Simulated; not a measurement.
## Magnetic orders of a RhCl4 cell

Level of theory: DFT PBE, scalar-relativistic, plane waves, PAW. Cutoff 420 eV, Γ-centred meshes of about 0.25 Å⁻¹ or finer for metals and 0.3 Å⁻¹ for insulators (2π included), Gaussian smearing. Collinear spin where magnetic atoms keep a moment.

The cell below was relaxed from parallel moments. Cell and atoms were then relaxed again from each of the other starts listed; signs follow the order of the atoms, and wave vectors are in units of this cell's reciprocal vectors.

```
CELL_PARAMETERS angstrom
4.18844 -4.86828 0.00000
4.18844 4.86828 0.00000
0.00000 0.00000 3.44906
ATOMIC_POSITIONS crystal
Rh 0.00000 0.00000 0.00000
Cl 0.83430 0.16570 0.50000
Cl 0.16570 0.83430 0.50000
Cl 0.27249 0.27249 0.00000
Cl 0.72751 0.72751 0.00000
```

A. parallel moments
B. cell doubled with wave vector (0, ½, 0), moments reversed in the second half
C. no spin polarisation
D. cell doubled with wave vector (0, 0, ½), moments reversed in the second half

Problem. Which order is lowest, and what are the energies and moments?

Solution. A (ferromagnetic moments up to 0.2 μB) is level with D within the noise.

| start | ends with | ΔE (meV/atom) | largest site moment (μB) | net moment (μB/atom) | V (Å³/atom) | gap on mesh (eV) | group |
| --- | --- | --- | --- | --- | --- | --- | --- |
| A | ferromagnetic | 0 | 0.18 | 0.08 | 28.13 | 0.00 | Cmmm |
| D | opposed | 0 | 0.22 | 0.00 | 28.13 | 0.00 | Cmmm |
| B | opposed | 0 | 0.17 | 0.00 | 28.13 | 0.00 | Cmmm |
| C | no moments | 2 | 0.00 | 0.00 | 28.08 | 0.00 | Cmmm |

Only these collinear orders were computed.

For metals, differences of a few meV/atom aren't resolved. No dispersion correction is applied, so the spacing and binding between layers, chains or molecules are poorly described.

Timing: 4 of the runs behind this (PBE cell relaxation; inputs of 5 to 10 atoms) took 30 s to 1.8 min of wall time each, on one thread of Intel Xeon 6975P-C (Granite Rapids). Launch command: `dft run input.yaml --threads 1 --pin off --max-ram 2560MiB --backend cpu --events-out ev --progress --plain --runs-dir out`. The hosts were shared, and the program was a development build.
